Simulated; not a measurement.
Free-standing sheet of HfIBr (a trial structure of the 1T type):

```
CELL_PARAMETERS angstrom
3.53909 0.00000 0.00000
-1.76955 3.06494 0.00000
0.00000 0.00000 32.00000
ATOMIC_POSITIONS crystal
Hf 0.00000 0.00000 0.50196
Br 0.33333 0.66667 0.56078
I 0.66667 0.33333 0.43726
```

The calculation used DFT PBE+D3(BJ), scalar-relativistic, plane waves, PAW. Plane waves to 420 eV, a k mesh through Γ of 15×15×1 on the computed 3-atom cell and Gaussian smearing (0.10 eV); no spin polarisation. The sheet is isolated along c (Coulomb cut-off).

Without a field its gap is none (metal or semimetal).

Problem. An external electric field is applied along +c with the atoms held. How do the gap, the energy and the largest force respond?

Solution.
```json
{"field (V/Å)": "-0.20", "gap": "none (metal or semimetal)", "ΔE (meV/cell)": "-11.1", "largest force (eV/Å)": "0.041"}
{"field (V/Å)": "+0.10", "gap": "none (metal or semimetal)", "ΔE (meV/cell)": "0.0", "largest force (eV/Å)": "0.021"}
{"field (V/Å)": "+0.20", "gap": "none (metal or semimetal)", "ΔE (meV/cell)": "-3.8", "largest force (eV/Å)": "0.041"}
{"field (V/Å)": "+0.35", "gap": "none (metal or semimetal)", "ΔE (meV/cell)": "-16.6", "largest force (eV/Å)": "0.072"}
```

Spin-orbit coupling is left out, which matters for the bands of heavy elements.

Time and hardware: 5 timed runs behind this (PBE+D3(BJ) single point; inputs of 3 atoms) took 42 s to 2.2 min of wall time each (median 43 s), on one thread (processor not recorded). The program was a development build.
